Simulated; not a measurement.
An input:

```yaml
crystal:
  lattice:
    - [-2.8009756823, 2.8007753321, 1.1828140763]
    - [2.8007753321, -2.8009756823, 1.1828140763]
    - [1.4816253887, 1.4816253887, -1.183181018]
  atoms:
    - { symbol: Fe, position: [0.999996207, 3.793e-06, 1.0], spin: -0.443, spin_axis: [0, 0, 1] }
    - { symbol: Fe, position: [0.750003793, 0.249996207, 0.5], spin: 0.442, spin_axis: [0, 0, 1] }
hamiltonian:
  xc: lda
  pseudopotentials:
    kind: paw_fr
    paw:
      Fe: "pseudopotentials/Fe.paw"
basis:
  ecutwfc: 420
  fft_grid_basis: typed
kpoints:
  mp_grid: { grid: [16, 16, 15], shift: [0, 0, 0] }
magnetization:
  noncollinear: true
  spin_orbit: true
scf:
  occupations: { method: fermi_dirac, width: 0.05 }
```

Output

```
Warning: the record states the generating functional pbe (its physics header spells it `PBE`), which answers neither for hamiltonian.xc's functional nor for the lda family's — results may be inconsistent (PPs are generated against a specific XC)
Engine: dft, x86_64-unknown-linux-gnu
Pseudopotentials: kind: paw_fr
Pseudopotential: Fe, paw_fr, valence charge 16, recommended cutoff 420 eV (normal) 
Functional definition: SPW92
  exchange = slater_x
  correlation = pw_c
Crystal: 2 atoms, lattice volume = 19.633 Å³
Basis set: ecut = 420 eV, 365 PW (Γ)
Bands: 40, of which v1, the nominal top of the filled ones, is band 32 counted from 1 (31 counted from 0)
Symmetry: 1 space group operations + 1 with time reversal
Magnetic group: BNS 5.15 (UNI 22), of the structure as read, at distance tolerance 2.7e-5 Å
k-points: 2040 of 3840 (time reversal used)
Projection manifold: j_resolved (fully-relativistic pseudo-atomic orbitals)
Non-local potential: Fe, projectors of the file, l = 0: 3, l = 1: 4, l = 2: 6, l = 3: 2
PAW form: soft (Blöchl's): semilocal exchange-correlation on the pseudo side does not see the compensation charge
PAW frozen core: Fe, regenerated for the run's functional, and the local potential with it (the file was generated under x = pbe(κ = 0.804, μ = 0.2195149727645171), c = pbe(β = 0.06672455060314922))
PAW one-centre angular grid: Fe, 590 points (default); XC on 64 Gauss nodes
Initial density: superposition of atomic densities (chi_scale 0.1, normalization cell)
Starting moments: Σ|m| = 0.885 μB on 2 of 2 sites
Initial wavefunctions: pseudopotential atomic-orbital guess
Functional: x = slater, c = lda
SCF iter   1: F=—  HF=-8840.695361 eV  |F-HF|=—  |Δ(HF+E_count)|=         —  Δρ=1.37e-1  dr2=2.10e0  dr2_m=2.77e-2  ethr=3.10e-3  |M|=7.01e-4 ∫|m|=6.54e-1 μB  |m|>n=0.0e0 m-floor=0.0e0 τ_xc=8.5e-34  β_m=0.30  ⟨swp⟩=8.1  Hψ=397639  notcnv=0
SCF iter   2: F=—  HF=-8840.265426 eV  |F-HF|=—  |Δ(HF+E_count)|=   4.30e-1  Δρ=5.74e-2  dr2=3.90e-1  dr2_m=1.22e-2  ethr=3.10e-3  |M|=7.17e-4 ∫|m|=6.66e-1 μB  |m|>n=0.0e0 m-floor=0.0e0 τ_xc=2.4e-21  β_m=0.30  ⟨swp⟩=3.1  Hψ=145419  notcnv=0  defer=426
SCF iter   3: F=—  HF=-8840.121974 eV  |F-HF|=—  |Δ(HF+E_count)|=   1.43e-1  Δρ=1.14e-2  dr2=1.24e-2  dr2_m=5.81e-3  ethr=1.22e-3  |M|=6.96e-4 ∫|m|=6.75e-1 μB  |m|>n=0.0e0 m-floor=0.0e0 τ_xc=4.5e-21  β_m=0.30  ⟨swp⟩=2.0  Hψ=126162  notcnv=0  defer=426
SCF iter   4: F=—  HF=-8840.095147 eV  |F-HF|=—  |Δ(HF+E_count)|=   2.68e-2  Δρ=9.13e-3  dr2=7.94e-3  dr2_m=3.75e-3  ethr=3.86e-5  |M|=1.60e-3 ∫|m|=6.70e-1 μB  |m|>n=0.0e0 m-floor=0.0e0 τ_xc=6.5e-21  β_m=0.30  ⟨swp⟩=3.0  Hψ=181257  notcnv=0  defer=422
SCF iter   5: F=—  HF=-8840.097589 eV  |F-HF|=—  |Δ(HF+E_count)|=   2.44e-3  Δρ=1.46e-2  dr2=4.93e-2  dr2_m=2.35e-3  ethr=2.48e-5  |M|=1.61e-3 ∫|m|=6.67e-1 μB  |m|>n=0.0e0 m-floor=0.0e0 τ_xc=8.1e-21  β_m=0.30  ⟨swp⟩=2.0  Hψ=99448  notcnv=0  defer=422
SCF iter   6: F=—  HF=-8840.099351 eV  |F-HF|=—  |Δ(HF+E_count)|=   1.76e-3  Δρ=5.76e-3  dr2=1.04e-3  dr2_m=1.49e-3  ethr=2.48e-5  |M|=5.14e-4 ∫|m|=6.65e-1 μB  |m|>n=0.0e0 m-floor=0.0e0 τ_xc=9.2e-21  β_m=0.30  ⟨swp⟩=2.6  Hψ=121978  notcnv=0  defer=418
SCF iter   7: F=—  HF=-8840.101055 eV  |F-HF|=—  |Δ(HF+E_count)|=   1.70e-3  Δρ=4.62e-3  dr2=3.78e-4  dr2_m=9.60e-4  ethr=3.26e-6  |M|=5.48e-4 ∫|m|=6.63e-1 μB  |m|>n=0.0e0 m-floor=0.0e0 τ_xc=1.0e-20  β_m=0.30  ⟨swp⟩=1.6  Hψ=97413  notcnv=0  defer=398
Mixer restart at iter 7: flushing history
spin-set hold released at iteration 7 (site moments contracting): the magnetisation degrees of freedom join the quasi-Newton model from the next iteration; the mixer history was flushed
SCF iter   8: F=—  HF=-8840.101494 eV  |F-HF|=—  |Δ(HF+E_count)|=   4.39e-4  Δρ=3.70e-3  dr2=1.63e-4  dr2_m=6.17e-4  ethr=1.18e-6  |M|=4.90e-4 ∫|m|=6.62e-1 μB  |m|>n=0.0e0 m-floor=0.0e0 τ_xc=1.1e-20  β_m=0.65  ⟨swp⟩=1.0  Hψ=81232  notcnv=0  defer=398
SCF iter   9: F=—  HF=-8840.107942 eV  |F-HF|=—  |Δ(HF+E_count)|=   6.45e-3  Δρ=2.87e-2  dr2=1.94e-1  dr2_m=5.28e-5  ethr=5.10e-7  |M|=6.12e-3 ∫|m|=6.58e-1 μB  |m|>n=0.0e0 m-floor=0.0e0 τ_xc=1.4e-20  β_m=0.33  ⟨swp⟩=3.0  Hψ=183170  notcnv=0  defer=396  recentre
SCF iter  10: F=—  HF=-8840.102121 eV  |F-HF|=—  |Δ(HF+E_count)|=   5.82e-3  Δρ=2.08e-3  dr2=1.01e-3  dr2_m=3.81e-5  ethr=5.10e-7  |M|=2.07e-4 ∫|m|=6.58e-1 μB  |m|>n=0.0e0 m-floor=0.0e0 τ_xc=1.4e-20  β_m=0.31  ⟨swp⟩=2.9  Hψ=182923  notcnv=0  defer=348
SCF iter  11: F=—  HF=-8840.102105 eV  |F-HF|=—  |Δ(HF+E_count)|=   1.66e-5  Δρ=4.09e-4  dr2=8.20e-6  dr2_m=7.54e-6  ethr=5.10e-7  |M|=6.30e-4 ∫|m|=6.58e-1 μB  |m|>n=0.0e0 m-floor=0.0e0 τ_xc=1.5e-20  β_m=0.43  ⟨swp⟩=1.2  Hψ=83852  notcnv=0  defer=298
SCF iter  12: F=—  HF=-8840.102115 eV  |F-HF|=—  |Δ(HF+E_count)|=   1.05e-5  Δρ=2.30e-4  dr2=1.70e-6  dr2_m=2.38e-6  ethr=2.56e-8  |M|=6.01e-4 ∫|m|=6.59e-1 μB  |m|>n=0.0e0 m-floor=0.0e0 τ_xc=1.6e-20  β_m=0.62  ⟨swp⟩=2.0  Hψ=145333  notcnv=0  defer=298
SCF iter  13: F=—  HF=-8840.102116 eV  |F-HF|=—  |Δ(HF+E_count)|=   3.81e-7  Δρ=2.26e-4  dr2=4.39e-7  dr2_m=2.29e-6  ethr=5.30e-9  |M|=6.13e-4 ∫|m|=6.60e-1 μB  |m|>n=0.0e0 m-floor=0.0e0 τ_xc=1.6e-20  β_m=0.81  ⟨swp⟩=2.0  Hψ=111052  notcnv=0  defer=298
SCF iter  14: F=—  HF=-8840.102118 eV  |F-HF|=—  |Δ(HF+E_count)|=   2.15e-6  Δρ=2.10e-4  dr2=9.53e-7  dr2_m=1.99e-6  ethr=1.37e-9  |M|=5.49e-4 ∫|m|=6.65e-1 μB  |m|>n=0.0e0 m-floor=0.0e0 τ_xc=1.6e-20  β_m=0.50  ⟨swp⟩=2.1  Hψ=144982  notcnv=0  defer=298
SCF iter  15: F=—  HF=-8840.102120 eV  |F-HF|=—  |Δ(HF+E_count)|=   2.28e-6  Δρ=1.96e-4  dr2=1.62e-7  dr2_m=1.72e-6  ethr=1.37e-9  |M|=5.28e-4 ∫|m|=6.70e-1 μB  |m|>n=0.0e0 m-floor=0.0e0 τ_xc=1.6e-20  β_m=0.34  ⟨swp⟩=2.5  Hψ=149489  notcnv=0  defer=298
SCF iter  16: F=—  HF=-8840.102124 eV  |F-HF|=—  |Δ(HF+E_count)|=   3.40e-6  Δρ=1.69e-4  dr2=9.44e-8  dr2_m=1.28e-6  ethr=3.13e-10  |M|=4.47e-4 ∫|m|=6.78e-1 μB  |m|>n=0.0e0 m-floor=0.0e0 τ_xc=1.7e-20  β_m=0.98  ⟨swp⟩=3.9  Hψ=238468  notcnv=0
SCF iter  17: F=—  HF=-8840.102128 eV  |F-HF|=—  |Δ(HF+E_count)|=   4.57e-6  Δρ=1.46e-4  dr2=1.04e-6  dr2_m=9.67e-7  ethr=2.95e-10  |M|=3.35e-4 ∫|m|=6.90e-1 μB  |m|>n=0.0e0 m-floor=0.0e0 τ_xc=1.7e-20  β_m=0.12  ⟨swp⟩=4.0  Hψ=258208  notcnv=0
SCF iter  18: F=—  HF=-8840.102130 eV  |F-HF|=—  |Δ(HF+E_count)|=   1.95e-6  Δρ=1.20e-4  dr2=2.09e-8  dr2_m=6.52e-7  ethr=2.95e-10  |M|=2.83e-4 ∫|m|=6.97e-1 μB  |m|>n=0.0e0 m-floor=0.0e0 τ_xc=1.7e-20  β_m=0.39  ⟨swp⟩=1.1  Hψ=269479  notcnv=0
SCF iter  19: F=—  HF=-8840.102135 eV  |F-HF|=—  |Δ(HF+E_count)|=   4.98e-6  Δρ=7.53e-5  dr2=1.35e-6  dr2_m=4.90e-8  ethr=6.52e-11  |M|=7.12e-5 ∫|m|=7.24e-1 μB  |m|>n=0.0e0 m-floor=0.0e0 τ_xc=1.9e-20  β_m=0.45  ⟨swp⟩=4.9  Hψ=316074  notcnv=0
SCF iter  20: F=—  HF=-8840.102135 eV  |F-HF|=—  |Δ(HF+E_count)|=   1.82e-7  Δρ=4.55e-5  dr2=4.67e-7  dr2_m=2.08e-8  ethr=6.52e-11  |M|=6.86e-5 ∫|m|=7.37e-1 μB  |m|>n=0.0e0 m-floor=0.0e0 τ_xc=2.0e-20  β_m=0.38  ⟨swp⟩=4.4  Hψ=233082  notcnv=0  defer=286
SCF iter  21: F=—  HF=-8840.102135 eV  |F-HF|=—  |Δ(HF+E_count)|=   7.56e-8  Δρ=1.10e-5  dr2=2.34e-8  dr2_m=4.41e-9  ethr=6.52e-11  |M|=3.37e-5 ∫|m|=7.34e-1 μB  |m|>n=0.0e0 m-floor=0.0e0 τ_xc=1.9e-20  β_m=0.69  ⟨swp⟩=1.0  Hψ=264834  notcnv=0
SCF iter  22: F=-8840.102135 eV  HF=-8840.102135 eV  |F-HF|=4.63e-9  |Δ(HF+E_count)|=   1.09e-8  Δρ=5.35e-6  dr2=5.05e-9  dr2_m=1.48e-9  ethr=6.52e-11  |M|=2.07e-5 ∫|m|=7.33e-1 μB  |m|>n=0.0e0 m-floor=0.0e0 τ_xc=1.9e-20  ⟨swp⟩=3.0  Hψ=190657  notcnv=0
SCF 1 converged in 22 iterations: F = -8840.102135 eV  dr2 = 5.05e-9
SCF converged after 22 iterations
Magnetization: |M| = 0.0000 μB,  M = (-0.0000, -0.0000, +0.0000) μB
Absolute magnetization: 0.7327 μB (∫|m|, with the PAW one-centre terms)
  site 0: m = (-0.0006, -0.0006, -0.3523) μB, |m| = 0.3523 μB  (R = 0.96 Å)
  site 1: m = (+0.0006, +0.0006, +0.3523) μB, |m| = 0.3523 μB  (R = 0.96 Å)
Free energy (F): -8840.102135 eV
Harris-Foulkes:  -8840.102135 eV  (|F-HF|=4.63e-9)
Internal energy: -8840.073544 eV  (E = F + TS)
E sigma→0 (E₀):  -8840.087840 eV
Entropy (-TS):   -0.028591 eV (-14.296 meV/atom)
Fermi energy:    21.651084 eV
--- Per-component energies (eV) ---
  E_band       = -328.044056
  E_kinetic    = 714.923899
  E_local      = -3780.564358  (includes V_loc(G=0)·N_el)
  E_nonlocal   = 436.085847
  E_hartree    = 1600.902035
  E_xc         = -238.711094
  E_vxc        = -309.007390  (∫ρ·V_xc dr)
  E_paw        = -2607.335163  (= ΣΔE_a)
  E_vpaw       = -591.287313  (= ΣTr[D̂ρ^β])
  E_aug_tail   = 0.001702  (compensation charges beyond the density's cutoff)
  E_ewald      = -4966.183080
  E_core_change = 0.806667  (= ΣΔE_core)
  E_smearing   = -0.028591  (= −TS)
  E_closure    = 0.000000  (closes the sum)
  Σ components = -8840.102135   (vs F -8840.102135, Δ=0.00e0)
```

Timing: the run behind this (2 atoms in its input) needed 4.2 min (wall time) on 2 threads (processor not recorded). The program was a development build.
